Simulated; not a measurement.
# Stability checks on a candidate for LiBH4

The structure comes from a generated guess, relaxed at this level; another structure or a mixture of phases may lie lower.

All numbers below come from an electronic-structure code, DFT PBE, scalar-relativistic, plane waves, PAW. The final run on the 12-atom cell used 420 eV, a Γ-centred 6×6×6 mesh, 0.02 eV smearing and no spin polarisation.

```
Li B H
1.0
     0.00000    4.03023    6.31410
     2.09825    0.00000    6.31410
     2.09825    4.03023    0.00000
Li B H
2 2 8
Cartesian
  2.0983 4.0302 2.7766
  1.0491 2.0151 5.9336
  2.0983 4.0302 10.1484
  1.0491 2.0151 0.6772
  2.5974 4.9014 9.4461
  1.5991 3.1591 9.4461
  1.9078 6.5723 7.6896
  2.2888 1.4881 7.6896
  0.8586 3.5033 4.5325
  1.2396 0.5270 4.5325
  1.5483 5.1742 6.2891
  2.6482 2.8863 6.2891
```

Formation energies are uncorrected and refer to the elements' standard structures at the same level (H₂ as a molecule).

Q: These tests were run: energy against the elements; phonons on a 2×2×2 q mesh. What do they show?

A:

| test | result |
| --- | --- |
| energy against the elements | −0.299 eV/atom |
| phonons on a 2×2×2 q mesh | imaginary modes down to 161i cm⁻¹ |

It fails one test: phonons on a 2×2×2 q mesh. So it isn't even a local minimum.

With hydrogen, zero-point motion can shift formation energies by some tens of meV/atom. The run for the phonons used a 6×6×6 k mesh. Another cell of LiBH4 relaxed alike, in Pnma, lies 39 meV/atom lower, so this cell isn't the stable form at this level.

Wall time of the runs, where recorded: PBE single point (12 atoms), 8.3 s; PBE cell relaxation (3 runs, 12 to 24 atoms), 80 s to 2.3 min each; PBE phonon run, 32 min. They ran on one thread of Arm Neoverse V1. Launch command: `dft run input.yaml --threads 1 --pin off --max-ram 2560MiB --backend cpu --events-out ev --progress --plain --runs-dir out`. This isn't a like-for-like benchmark. The hosts were shared, and the program was a development build.
